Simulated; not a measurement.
The elements of this relaxed trial crystal are hidden behind letters.

```
lattice vectors (Å)
   1.6831    0.9718    7.9131
  -1.6831    0.9718    7.9131
   0.0000   -1.9435    7.9131
fractional positions
X 0.7845 0.7845 0.7845
X 0.2155 0.2155 0.2155
X 0.0000 0.0000 0.0000
Z 0.3914 0.3914 0.3914
Z 0.6086 0.6086 0.6086
```

All numbers below come from DFT PBE, scalar-relativistic, plane waves, PAW. Cutoff 420 eV, Γ-centred 12×12×12 mesh (5-atom cell), Gaussian smearing of 0.10 eV, no spin polarisation.

```
Space group                                 : R-3m (No. 166)
Conventional cell                           : a = 3.366 Å, c = 23.739 Å
Volume per atom                             : 15.53 Å³
Density                                     : 7.90 g/cm³
Energy over the elements                    : −0.77 eV/atom
Gap on the 12×12×12 mesh of the 5-atom cell : 0 eV (a metal)
```

Energies are uncorrected and count from the elements' standard states at the same level.

Task: X is a d-block element of period 5 and Z is a p-block element of period 2. Which elements are they?

Result: X = Cd, Z = O, so the formula is Cd3O2, here in the anti-tetradymite type. Density times volume gives a mean mass of 7.90 × 15.53/1.6605 = 73.9 u per atom, and this set has 73.8 u. Among the elements that the hints allow, noble gases aside, only these give it. Around Cd on a site of symmetry 3m lie 3 O at 2.41 Å; around Cd on a site of symmetry -3m lie 6 O at 2.38 Å; O has 6 Cd at 2.38–2.41 Å.

Symmetry constrained the relaxation, so the result can be a saddle point.

Wall times with 5 atoms in the input, where recorded: PBE single point (2 runs), 19 s each; PBE cell relaxation (2 runs), 39 s to 2.2 min each. They ran on one thread of Arm Neoverse V2. Launch command: `dft run input.yaml --threads 1 --pin off --max-ram 2560MiB --backend cpu --events-out ev --progress --plain --runs-dir out`. The times give a sense of scale, and aren't a controlled comparison. The hosts were shared, so the times are rough. The program was a development build.
